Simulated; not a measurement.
# Property card for La$_{3}$LuO$_{6}$

All numbers below come from DFT PBE, scalar-relativistic, plane waves, PAW.

Plane waves to 420 eV, a k mesh through Γ of 6×6×2 on the computed 10-atom cell and Gaussian smearing (0.02 eV); no spin polarisation.

The structure is relaxed at this level of theory with its symmetry kept, and needn't be the ground state of this composition.

```cif
data_structure
_symmetry_space_group_name_H-M 'P3m1'
_symmetry_Int_Tables_number 156
_cell_length_a 3.8657
_cell_length_b 3.8657
_cell_length_c 12.1755
_cell_angle_alpha 90.000
_cell_angle_beta 90.000
_cell_angle_gamma 120.000
_cell_volume 157.57
loop_
_atom_site_label
_atom_site_type_symbol
_atom_site_symmetry_multiplicity
_atom_site_Wyckoff_symbol
_atom_site_fract_x
_atom_site_fract_y
_atom_site_fract_z
_atom_site_occupancy
La1 La 1 c 0.66667 0.33333 0.37135 1
La2 La 1 c 0.66667 0.33333 0.89229 1
La3 La 1 b 0.33333 0.66667 0.62880 1
Lu1 Lu 1 b 0.33333 0.66667 0.12982 1
O1 O 1 c 0.66667 0.33333 0.16405 1
O2 O 1 c 0.66667 0.33333 0.67900 1
O3 O 1 b 0.33333 0.66667 0.30796 1
O4 O 1 b 0.33333 0.66667 0.82862 1
O5 O 1 a 0.00000 0.00000 0.00823 1
O6 O 1 a 0.00000 0.00000 0.48989 1
```

| Quantity | Value |
| --- | --- |
| Space group | P3m1 (No. 156) |
| Volume per atom | 15.76 Å³ |
| Formation energy from the elements' standard states (uncorrected) | -3.369 eV/atom |
| Kohn–Sham band gap | 3.80 eV |
| Orbital (Löwdin) character of the top 1 eV of the valence band | O 2p 85 % |
| Orbital (Löwdin) character of the lowest 1 eV of the conduction band | La 4f 54 %, La 5d 31 % |
| Bader charge by site (e) | La (1 in the cell) 2.02, La (1 in the cell) 2.01, La (1 in the cell) 2.00, Lu (1 in the cell) 2.11, O (1 in the cell) -1.38, O (1 in the cell) -1.31, O (1 in the cell) -1.33, O (1 in the cell) -1.32 |

Spin-orbit coupling is left out, which matters for the bands of heavy elements.

The cell was found from a structure generator's guess, not taken from experiment. Kohn–Sham gaps at this level usually fall short of measured ones. Löwdin shares on free-atom orbitals overweight diffuse shells in the empty bands.

Wall time of the runs with 10 atoms in the input, where recorded: PBE cell relaxation, 1.8 min; PBE single point, 3.2 min. They ran on one thread of Intel Xeon at 2.7 GHz. Launch command: `dft run input.yaml --threads 1 --pin off --max-ram 2560MiB --backend cpu --events-out ev --progress --plain --runs-dir out`. The times give a sense of scale, and aren't a controlled comparison. The hosts were shared, and the program was a development build.
